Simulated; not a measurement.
**NbCrF$_{6}$: single run**

The input file (plane waves):

```yaml
crystal:
  lattice:
    - [0.012053, 5.588031, -0.044805]
    - [5.536862, 0.012053, 0.032545]
    - [2.749629, 2.834222, -4.296526]
  atoms:
    - { symbol: Nb, position: [0.001927, 0.000671, 0.002145], spin: -0.4 }
    - { symbol: Cr, position: [0.502858, 0.500069, 0.01203], spin: 3.1 }
    - { symbol: F, position: [0.240262, 0.250628, 0.994257] }
    - { symbol: F, position: [0.248248, 0.755453, 0.000164] }
    - { symbol: F, position: [0.758039, 0.755862, 0.001788] }
    - { symbol: F, position: [0.758035, 0.246801, 0.003881] }
    - { symbol: F, position: [0.21276, 0.217802, 0.566358] }
    - { symbol: F, position: [0.779834, 0.779326, 0.427051] }
kpoints:
  mp_grid: { grid: [4, 4, 4], shift: [0.5, 0.5, 0.5] }
magnetization:
  spin_polarized: true
scf:
  occupations: { method: methfessel_paxton, width: 0.1876 }
  algorithm: density_mixing
hamiltonian:
  pseudopotentials: { kind: paw }
  xc: r2scan
basis:
  ecutwfc: 500
output:
  forces: true
  stress: true
  eigenvalues: true
  write_density: true
  write_potential: true
  elf: true
  volumetric_format: npy
```

The command:

```bash
dft run input.yaml --threads 1 --pin off --max-ram 2560MiB --backend cpu --events-out ev --progress --plain --runs-dir out
```

Origin of the cell: a strained cell with displaced atoms, so it need not be a known compound.

Output (shortened):

```
SCF iter   1: F=—  HF=-12813.989259 eV  Δρ=1.18e-1  dr2=2.61e1  dr2_τ=2.13e-1  dr2_m=3.69e0  M=4.435 μB ∫|m|=4.554 μB  defer=8
SCF iter   2: F=—  HF=-12810.902035 eV  Δρ=5.98e-2  dr2=8.20e0  dr2_τ=7.86e-2  dr2_m=1.09e0  M=4.500 μB ∫|m|=4.710 μB  defer=243  κ⁻¹=1.0e0(r=1)
SCF iter   3: F=—  HF=-12809.999354 eV  Δρ=3.01e-2  dr2=7.91e-1  dr2_τ=3.72e-2  dr2_m=4.34e-1  M=3.799 μB ∫|m|=4.656 μB  defer=172  κ⁻¹=4.2e-2(r=2)
SCF iter   4: F=—  HF=-12810.399574 eV  Δρ=1.33e-2  dr2=3.76e-1  dr2_τ=1.14e-2  dr2_m=3.62e-2  M=3.600 μB ∫|m|=4.741 μB  defer=76  κ⁻¹=1.3e-2(r=3)
SCF iter   5: F=—  HF=-12810.714836 eV  Δρ=7.33e-3  dr2=1.01e-1  dr2_τ=2.84e-3  dr2_m=2.31e-3  M=3.416 μB ∫|m|=4.820 μB  defer=76  κ⁻¹=2.5e-3(r=4)
SCF iter   6: F=—  HF=-12811.005534 eV  Δρ=5.55e-3  dr2=5.14e-2  dr2_τ=1.60e-3  dr2_m=7.55e-3  M=3.219 μB ∫|m|=4.905 μB  defer=76
SCF iter   7: F=—  HF=-12811.049278 eV  Δρ=3.31e-3  dr2=2.10e-2  dr2_τ=5.38e-4  dr2_m=2.88e-4  M=3.196 μB ∫|m|=4.920 μB  defer=76  κ⁻¹=1.0e0(r=1)
SCF iter   8: F=—  HF=-12811.085783 eV  Δρ=1.84e-3  dr2=5.61e-3  dr2_τ=1.96e-4  dr2_m=4.66e-5  M=3.167 μB ∫|m|=4.926 μB  defer=76  κ⁻¹=1.5e-1(r=2)
SCF iter   9: F=—  HF=-12811.102588 eV  Δρ=7.22e-4  dr2=8.62e-4  dr2_τ=2.68e-5  dr2_m=9.20e-5  M=3.130 μB ∫|m|=4.928 μB  defer=76  κ⁻¹=2.1e-2(r=3)
SCF iter  10: F=—  HF=-12811.103860 eV  Δρ=2.36e-4  dr2=1.14e-4  dr2_τ=4.88e-6  dr2_m=1.35e-5  M=3.122 μB ∫|m|=4.929 μB  defer=76  κ⁻¹=5.6e-3(r=4)
SCF iter  11: F=—  HF=-12811.091708 eV  Δρ=3.29e-3  dr2=2.70e-2  dr2_τ=4.51e-4  dr2_m=4.67e-3  M=3.014 μB ∫|m|=4.939 μB  defer=76
SCF iter  12: F=—  HF=-12811.090082 eV  S|Δr|=    0.00e0  Δρ=4.36e-3  dr2=3.25e-2  dr2_τ=9.33e-4  dr2_m=1.05e-2  M=3.141 μB ∫|m|=4.930 μB  defer=76  κ⁻¹=1.0e0(r=1)
SCF iter  13: F=—  HF=-12811.089566 eV  S|Δr|=    0.00e0  Δρ=5.34e-4  dr2=5.32e-4  dr2_τ=1.13e-5  dr2_m=7.93e-5  M=3.060 μB ∫|m|=4.935 μB  defer=78  κ⁻¹=6.8e-4(r=2)
SCF iter  14: F=—  HF=-12811.089722 eV  S|Δr|=    0.00e0  Δρ=2.86e-4  dr2=1.44e-4  dr2_τ=4.25e-6  dr2_m=1.15e-5  M=3.061 μB ∫|m|=4.935 μB  defer=78  κ⁻¹=8.7e-5(r=3)
SCF iter  15: F=—  HF=-12811.089895 eV  S|Δr|=    0.00e0  Δρ=3.80e-5  dr2=4.25e-6  dr2_τ=1.38e-7  dr2_m=4.37e-7  M=3.060 μB ∫|m|=4.935 μB  defer=78  κ⁻¹=6.7e-6(r=4)
SCF iter  16: F=—  HF=-12811.089898 eV  S|Δr|=    0.00e0  Δρ=3.22e-5  dr2=1.71e-6  dr2_τ=5.31e-8  dr2_m=2.18e-7  M=3.058 μB ∫|m|=4.935 μB  defer=78  κ⁻¹=1.8e-6(r=5)
SCF iter  17: F=—  HF=-12811.089900 eV  S|Δr|=    0.00e0  Δρ=8.70e-6  dr2=9.23e-8  dr2_τ=3.77e-9  dr2_m=1.11e-8  M=3.058 μB ∫|m|=4.935 μB  κ⁻¹=4.3e-7(r=6)
SCF iter  18: F=-12811.089900 eV  HF=-12811.089900 eV  S|Δr|=    0.00e0  Δρ=3.50e-6  dr2=1.86e-8  dr2_τ=6.38e-10  dr2_m=1.74e-9  M=3.058 μB ∫|m|=4.935 μB
SCF 1 converged in 18 iterations: F = -12811.089900 eV  dr2 = 1.86e-8
this state was not tested for a lower state beside it, because cold or Methfessel-Paxton smearing, or corrected tetrahedra, fill the levels in a way that the test cannot read (fill_not_monotonic; see scf.lower_state_search)
SCF converged after 18 iterations
Magnetization: 3.0577 μB (36.0289 up, 32.9711 down)
Absolute magnetization: 4.9434 μB (∫|ρ↑−ρ↓|, with the PAW one-centre terms)
Spin contamination: 0.9075 ħ² per cell (⟨S²⟩ above its minimum at these occupations)
Per-site moments (μB) at R_I (Å): [(-0.379946, 0.752517), (3.110680, 0.814326), (-0.029222, 0.781277), (-0.021537, 0.795750), (-0.018566, 0.795191), (-0.019068, 0.793279), (0.028531, 0.771702), (0.026106, 0.752517)]
Free energy (F): -12811.089900 eV
Harris-Foulkes:  -12811.089900 eV  (|F-HF|=3.73e-8)
Internal energy: -12811.092436 eV  (E = F + TS)
E sigma→0 (E₀):  -12811.090534 eV
Entropy (-TS):   0.002536 eV (0.317 meV/atom)
Fermi energy:    5.883046 eV
--- Per-component energies (eV) ---
  E_band       = -976.448687
  E_kinetic    = 1990.617009
  E_local      = -8451.228757  (includes V_loc(G=0)·N_el)
  E_nonlocal   = 643.232792
  E_hartree    = 3336.537934
  E_xc         = -779.751692
  E_vxc        = -1129.446129  (∫ρ·V_xc dr)
  E_paw        = -5518.718164  (= ΣΔE_a)
  E_vpaw       = -781.511514  (= ΣTr[D̂ρ^β])
  E_aug_tail   = 0.006247  (compensation charges beyond the density's cutoff)
  E_vtau       = 78.808720  (kinetic-family band-sum trace: ∫τ·v_τ [+ j·A + Jᵃ·Aᵃ] dr)
  E_ewald      = -4031.134696
  E_core_change = -0.653107  (= ΣΔE_core)
  E_smearing   = 0.002536  (= −TS)
  Σ components = -12811.089900   (vs F -12811.089900, Δ=0.00e0)
--- Forces (eV/Å), atoms counted from 1 ---
  atom   1  Nb    -0.292962    -0.107950     0.826828
  atom   2  Cr    -0.340043    -0.502132     0.129628
  atom   3  F      2.362520     2.493202    -0.043512
  atom   4  F     -1.673094     1.802308     0.020307
  atom   5  F     -1.783111    -1.780346     0.031642
  atom   6  F      1.808946    -1.862755    -0.038398
  atom   7  F     -0.057633    -0.016198     1.986710
  atom   8  F     -0.024647    -0.026093    -2.913070
  max |Σ_I F_I| component: 1.35e-4 eV/Å
--- Stress (GPa, compression-positive) ---
       10.056205       0.530969       0.083928
        0.530945       9.479333       0.196700
        0.083945       0.196685       9.831487
  P = ⅓ Tr σ = 9.7890 GPa (97.890 kbar)
```

Caveats: one start, so the magnetic state may not be the lowest; the k mesh is coarse if the cell is a metal; wide smearing.

Time: 110 s on 1 thread of Intel(R) Xeon(R) 6975P-C (Granite Rapids), with other jobs on the host, peak memory 1 GiB, from the program's own first density.
